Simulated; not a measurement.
Theory: DFT PBE, scalar-relativistic, plane waves, PAW. All cells share a 420 eV cutoff and Γ-centred k meshes spaced at most about 0.3 Å⁻¹ (about 0.25 or finer for metals, 2π included). No spin polarisation.

Each guess is relaxed in cell and atoms at zero pressure, on a coarse mesh first where it starts far from rest and then on a converged one. The steps can't lower the symmetry of the start, but it can rise. Energies are static (0 K, no zero-point motion).

Two unrelaxed guesses for TiBMoC2:

Guess 1.

```
Ti B Mo C
1.0
     2.70807    0.00000    0.00000
     0.00000    4.71837    0.00000
     0.00000    0.00000    5.38566
Ti B Mo C
1 1 1 2
Direct
  0.50000 0.50000 0.80900
  0.00000 0.50000 0.58410
  0.50000 0.50000 0.34766
  0.00000 0.27834 0.09499
  0.00000 0.72166 0.09499
```

Guess 2.

```
Ti B Mo C
1.0
     3.65249    0.00000    0.00000
    -1.82624    3.16314    0.00000
     0.00000    0.00000    5.47770
Ti B Mo C
1 1 1 2
Direct
  0.00000 0.00000 0.16781
  0.00000 0.00000 0.89769
  0.00000 0.00000 0.53098
  0.33333 0.66667 0.92922
  0.66667 0.33333 0.92922
```

Problem. Do they relax into the same structure? If not, which is lower?

Solution. No. Guess 1 ends lower, by 109 meV/atom. Guess 1: Pmm2 at 13.8 Å³/atom → Pmm2 at 17.0 Å³/atom; Guess 2: P6mm at 12.7 Å³/atom → P6mm at 12.0 Å³/atom. The shortest distance is 1.51 Å (C–C) in the end of guess 1 and 1.51 Å (C–C) in the end of guess 2. The end of guess 1 holds C–C pairs (shortest 1.51 Å); the end of guess 2 holds C–C nets (shortest 1.51 Å). End of guess 1. Conventional cell: a = 2.937 Å, b = 4.821 Å, c = 5.998 Å. Ti is surrounded by 4 C at 2.18 Å, 2 B at 2.19 Å, 1 Mo at 2.74 Å, 2 Ti at 2.94 Å and 1 Mo at 3.25 Å; B has 2 Ti at 2.19 Å and 2 Mo at 2.19 Å; Mo is surrounded by 4 C at 2.12 Å, 2 B at 2.19 Å, 1 Ti at 2.74 Å, 2 Mo at 2.94 Å and 1 Ti at 3.25 Å; C has 1 C at 1.51 Å, 2 Mo at 2.12 Å and 2 Ti at 2.18 Å. End of guess 2. Conventional cell: a = 2.611 Å, c = 10.139 Å. Ti has 6 C at 2.45 Å, 1 Mo at 2.59 Å and 6 Ti at 2.61 Å; around B lie 1 Mo at 2.18 Å and 6 B at 2.61 Å; around Mo lie 1 B at 2.18 Å, 1 Ti at 2.59 Å and 6 Mo at 2.61 Å; C is surrounded by 3 C at 1.51 Å and 3 Ti at 2.45 Å.

Ends held by symmetry can be saddle points. Neither end is the lowest form computed: that has space group P3m1 (No. 156) and lies 0.72 eV/atom below the better end. Even the lowest of the cells shown lies +0.85 eV/atom against the elements. Weakly bound directions are ill-defined at this level, which has no dispersion term (Pmm2, P6mm), and this can change margins and order among such cells. Some structure types and database cells were kept out of the candidates from the start, so a known form may be missing.
